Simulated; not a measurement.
Input

```yaml
crystal:
  lattice:
    - [3.0008965144, 0.0, 0.0]
    - [0.0, 3.0008965144, 0.0]
    - [0.0, 0.0, 3.0008965144]
  atoms:
    - { symbol: Sc, position: [0.0, 0.0, 0.0] }
hamiltonian:
  xc: r2scan
  pseudopotentials:
    kind: paw
    paw:
      Sc: "pseudopotentials/Sc.paw"
basis:
  ecutwfc: 500
  fft_grid_basis: typed
kpoints:
  mp_grid: { grid: [12, 12, 12], shift: [0, 0, 0] }
magnetization:
  spin_polarized: false
scf:
  occupations: { method: fermi_dirac, width: 0.1 }
  lower_state_search: "off"
output:
  stress: true
```

Output

```
Engine: dft, x86_64-unknown-linux-gnu
Pseudopotentials: kind: paw
Pseudopotential: Sc, paw, valence charge 11, recommended cutoff 500 eV (meta_gga) 
Functional definition: r2SCAN
  parameter k0 = 0.174
  parameter k1 = 0.065
  parameter a1 = 4.9479
  exchange = r2scan_x(k0 = k0, k1 = k1, a1 = a1)
  correlation = r2scan_c
Crystal: 1 atoms, lattice volume = 27.024 Å³
Basis set: ecut = 500 eV, 691 PW (Γ), exchange–correlation on 96×96×96 points (64 copies of the dense FFT grid, shifted against one another)
Bands: 10, of which v1, the nominal top of the filled ones, is band 6 counted from 1 (5 counted from 0)
Symmetry: 48 space group operations
Space group: Pm-3m (ITA 221), of the structure as read, at distance tolerance 3.0e-5 Å
k-points: 84 of 1728
Non-local potential: Sc, projectors of the file, l = 0: 3, l = 1: 2, l = 2: 3, l = 3: 1
PAW form: soft (Blöchl's): semilocal exchange-correlation on the pseudo side does not see the compensation charge
PAW frozen core: Sc, regenerated for the run's functional (the file was generated under x = pbe(κ = 0.804, μ = 0.2195149727645171), c = pbe(β = 0.06672455060314922))
PAW one-centre angular grid: Sc, 590 points (default); XC on 160 Gauss nodes
Initial density: superposition of atomic densities (neutral atoms: chi_scale 0, normalization atom), corrected by the library's trained network
Initial wavefunctions: pseudopotential atomic-orbital guess
Functional: x = r2scan, c = r2scan; τ floored in thin density (d = 2e-4 eV/Å³)
SCF iter   1: F=-2139.772744 eV  HF=-2139.758557 eV  |F-HF|=1.42e-2  |Δ(HF+E_count)|=         —  Δρ=8.10e-3  dr2=1.12e-2  dr2_τ=2.84e-3  ethr=1.77e-3  ⟨swp⟩=4.5  Hψ=4798  notcnv=0
SCF iter   2: F=-2139.779425 eV  HF=-2139.779669 eV  |F-HF|=2.43e-4  |Δ(HF+E_count)|=   2.11e-2  Δρ=3.34e-3  dr2=1.57e-3  dr2_τ=1.41e-4  ethr=1.02e-4  ⟨swp⟩=2.8  Hψ=2202  notcnv=0
SCF iter   3: F=-2139.780011 eV  HF=-2139.779901 eV  |F-HF|=1.10e-4  |Δ(HF+E_count)|=   2.32e-4  Δρ=9.59e-4  dr2=7.00e-5  dr2_τ=1.49e-5  ethr=1.43e-5  ⟨swp⟩=2.9  Hψ=1374  notcnv=0
SCF iter   4: F=-2139.780028 eV  HF=-2139.780023 eV  |F-HF|=5.88e-6  |Δ(HF+E_count)|=   1.22e-4  Δρ=2.60e-4  dr2=7.26e-6  dr2_τ=3.63e-7  ethr=6.37e-7  ⟨swp⟩=2.9  Hψ=1363  notcnv=0
SCF iter   5: F=-2139.780032 eV  HF=-2139.780032 eV  |F-HF|=1.42e-7  |Δ(HF+E_count)|=   8.94e-6  Δρ=3.34e-5  dr2=1.22e-7  dr2_τ=6.24e-9  ethr=6.60e-8  ⟨swp⟩=2.3  Hψ=1286  notcnv=0
SCF iter   6: F=-2139.780032 eV  HF=-2139.780032 eV  |F-HF|=1.96e-9  |Δ(HF+E_count)|=   2.00e-7  Δρ=5.26e-6  dr2=5.95e-9  dr2_τ=2.45e-10  ethr=9.09e-10  ⟨swp⟩=4.0  Hψ=2482  notcnv=0
SCF 1 converged in 6 iterations: F = -2139.780032 eV  dr2 = 5.95e-9
SCF converged after 6 iterations
Free energy (F): -2139.780032 eV
Harris-Foulkes:  -2139.780032 eV  (|F-HF|=1.96e-9)
Internal energy: -2139.693315 eV  (E = F + TS)
E sigma→0 (E₀):  -2139.736674 eV
Entropy (-TS):   -0.086716 eV (-86.716 meV/atom)
Fermi energy:    8.498194 eV
--- Per-component energies (eV) ---
  E_band       = -192.531034
  E_kinetic    = 260.020476
  E_local      = -908.526789  (includes V_loc(G=0)·N_el)
  E_nonlocal   = 83.729907
  E_hartree    = 312.923910
  E_xc         = -99.299994
  E_vxc        = -140.477906  (∫ρ·V_xc dr)
  E_paw        = -964.617585  (= ΣΔE_a)
  E_vpaw       = -122.498513  (= ΣTr[D̂ρ^β])
  E_aug_tail   = 0.000005  (compensation charges beyond the density's cutoff)
  E_vtau       = 9.372679  (kinetic-family band-sum trace: ∫τ·v_τ [+ j·A + Jᵃ·Aᵃ] dr)
  E_ewald      = -823.684754
  E_core_change = -0.238492  (= ΣΔE_core)
  E_smearing   = -0.086716  (= −TS)
  E_closure    = -0.000000  (closes the sum)
  Σ components = -2139.780032   (vs F -2139.780032, Δ=0.00e0)
--- Stress (GPa, compression-positive) ---
       -1.410245      -0.000000       0.000000
        0.000000      -1.410245       0.000000
        0.000000       0.000000      -1.410245
  P = ⅓ Tr σ = -1.4102 GPa (-14.102 kbar)
```

Launched by

```sh
dft run input.yaml --threads 1 --pin off --max-ram 3584MiB --backend cpu --events-out ev --progress --plain --runs-dir out
```

On 1 thread of Intel(R) Xeon(R) Platinum 8259CL CPU @ 2.50GHz (Skylake/Cascade Lake) (shared host) this took about 5.1 s of wall time and 5 s of CPU time.
